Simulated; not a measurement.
# Calculated S-33 NMR of the central transition for SO3

Cell: a COD entry, ions relaxed with PBE at fixed cell.

```
CELL_PARAMETERS angstrom
10.82000 0.00000 0.00000
0.00000 12.38400 0.00000
0.00000 0.00000 5.19100
ATOMIC_POSITIONS crystal
S 0.12453 0.08516 0.19876
S 0.62453 0.41484 0.19876
S 0.87547 0.91484 0.69876
S 0.37547 0.58516 0.69876
S 0.30350 0.92391 0.04840
S 0.80350 0.57609 0.04840
S 0.69650 0.07609 0.54840
S 0.19650 0.42391 0.54840
S 0.36059 0.14966 0.99108
S 0.86059 0.35034 0.99108
S 0.63941 0.85034 0.49108
S 0.13941 0.64966 0.49108
O 0.00079 0.10402 0.11933
O 0.50079 0.39598 0.11933
O 0.99921 0.89598 0.61933
O 0.49921 0.60402 0.61933
O 0.16697 0.08935 0.45787
O 0.66697 0.41065 0.45787
O 0.83303 0.91065 0.95787
O 0.33303 0.58935 0.95787
O 0.15985 0.96739 0.06756
O 0.65985 0.53261 0.06756
O 0.84015 0.03261 0.56756
O 0.34015 0.46739 0.56756
O 0.29829 0.83641 0.87252
O 0.79829 0.66359 0.87252
O 0.70171 0.16359 0.37252
O 0.20171 0.33641 0.37252
O 0.35708 0.91946 0.29873
O 0.85708 0.58054 0.29873
O 0.64292 0.08054 0.79873
O 0.14292 0.41946 0.79873
O 0.36338 0.02428 0.88013
O 0.86338 0.47572 0.88013
O 0.63662 0.97572 0.38013
O 0.13662 0.52428 0.38013
O 0.41580 0.15352 0.23946
O 0.91580 0.34648 0.23946
O 0.58420 0.84648 0.73946
O 0.08420 0.65352 0.73946
O 0.39354 0.21561 0.77844
O 0.89354 0.28439 0.77844
O 0.60646 0.78439 0.27844
O 0.10646 0.71561 0.27844
O 0.20855 0.16330 0.01202
O 0.70855 0.33670 0.01202
O 0.79145 0.83670 0.51202
O 0.29145 0.66330 0.51202
```

Sites (sets of like atoms) are named by element and the number of their first atom in this list.

Level of theory: DFT, r2SCAN, plane waves and PAW, scalar-relativistic, 500 eV cutoff, Γ-centred 2×2×5 k-points, Fermi–Dirac smearing 0.02 eV.

S-33 has I = 3/2 and Q = -69.40 mb (Pyykkö 2018); at 16.4 T its Larmor frequency is ν₀ = 53.7 MHz. Only the quadrupole interaction is simulated: positions count from each site's isotropic chemical shift, and shift anisotropy, dipolar and J coupling are left out.

(1) Simulate the second-order pattern (static powder, Gaussian broadening 30 kHz) of site S9 (4 O at 1.42–1.66 Å).

Answers

(1) The calculation gives C_Q = 17.3 MHz and η = 0.38, so ν_Q = 8.66 MHz and the centre of gravity lies at -2728 ppm (-146 kHz).

```tsv
offset (kHz)	height
-696.6	0
-649.5	16
-602.4	45
-555.3	48
-508.2	51
-461.1	55
-414.0	61
-366.9	69
-319.8	88
-272.7	97
-225.6	75
-178.5	67
-131.4	64
-84.3	62
-37.2	62
9.9	57
57.0	51
104.1	58
151.2	74
198.3	100
245.4	56
292.5	44
339.6	15
386.7	0
```

With ν_Q/ν₀ up to 0.16, terms beyond second order are no longer negligible.

At this cell the principal stresses reach 5 GPa in size with r2SCAN, which can matter for small gradients. The largest force is 1.0 eV/Å, so the atoms aren't at the calculated equilibrium and relaxing them would move these values. The database positions were far from equilibrium, so the relaxed structure may not be the compound's real one.

Hardware: 4 threads of Arm Neoverse V2 (aarch64; 32 cores open to the job, memory cap 8.0 GiB, no GPU), a shared host with a load of 0.6 a core. Wall time 2.4 min, CPU time 9.2 min, peak memory 4.7 GiB.
